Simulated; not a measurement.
All numbers below come from DFT PBE, scalar-relativistic, plane waves, PAW. All cells share a 420 eV cutoff and Γ-centred k meshes spaced at most about 0.3 Å⁻¹ (about 0.25 or finer for metals, 2π included). No spin polarisation.

All energies are static (0 K, no zero-point motion).

Task: Which of these relaxed structures of TaMo₂C₃ is the lowest in energy?
1.

```
CELL_PARAMETERS angstrom
-2.15959 2.15959 4.17868
2.15959 -2.15959 4.17868
2.15959 2.15959 -4.17868
ATOMIC_POSITIONS crystal
Ta 0.86892 0.86892 0.00000
Mo 0.62581 0.12581 0.50000
Mo 0.12581 0.62581 0.50000
C 0.61491 0.61491 0.00000
C 0.86265 0.36266 0.50000
C 0.36266 0.86265 0.50000
```

2.

```
CELL_PARAMETERS angstrom
3.04008 0.00000 0.00000
-1.52004 2.63279 0.00000
0.00000 0.00000 15.97104
ATOMIC_POSITIONS crystal
Ta 0.00000 0.00000 0.00000
Ta 0.00000 0.00000 0.50000
Mo 0.33333 0.66667 0.66272
Mo 0.33333 0.66667 0.83728
Mo 0.66667 0.33333 0.16272
Mo 0.66667 0.33333 0.33728
C 0.66667 0.33333 0.91682
C 0.33333 0.66667 0.08318
C 0.66667 0.33333 0.75000
C 0.66667 0.33333 0.58318
C 0.33333 0.66667 0.41682
C 0.33333 0.66667 0.25000
```

3.

```
CELL_PARAMETERS angstrom
3.10554 0.00000 0.00000
-1.55277 2.68948 0.00000
0.00000 0.00000 7.67600
ATOMIC_POSITIONS crystal
Ta 0.00000 0.00000 0.00000
Mo 0.33333 0.66667 0.67010
Mo 0.66667 0.33333 0.32990
C 0.00000 0.00000 0.50000
C 0.33333 0.66667 0.16812
C 0.66667 0.33333 0.83188
```

4.

```
CELL_PARAMETERS angstrom
2.95629 0.00000 0.00000
-1.47815 2.56022 0.00000
0.00000 0.00000 8.54692
ATOMIC_POSITIONS crystal
Ta 0.00000 0.00000 0.00000
Mo 0.00000 0.00000 0.33521
Mo 0.00000 0.00000 0.66479
C 0.33333 0.66667 0.17540
C 0.33333 0.66667 0.82460
C 0.33333 0.66667 0.50000
```

Result: 2. The next of these, cell 4, lies 94 meV/atom higher. Forms: cell 2 P6_3/mmc; cell 4 P-6m2; cell 3 P-3m1; cell 1 I4mm. Counting C atoms around Mo and Ta (those within 1.25 times the shortest such distance or 1.15 times the sum of covalent radii; a plus sign parts nearer from farther groups): cell 2 has Ta 6, Mo 6; cell 4 has Ta 6, Mo 6; cell 3 has Ta 6, Mo 6; cell 1 has Ta 5, Mo 1+3. Origin: cell 1, cell 2 and cell 4, invented; cell 3, reached from a Materials Project cell.

Spin–orbit coupling, which can matter for Ta, is left out. Cells relaxed within their symmetry can be saddle points. Some structure types and database cells were kept out of the candidates from the start, so a known form may be missing.
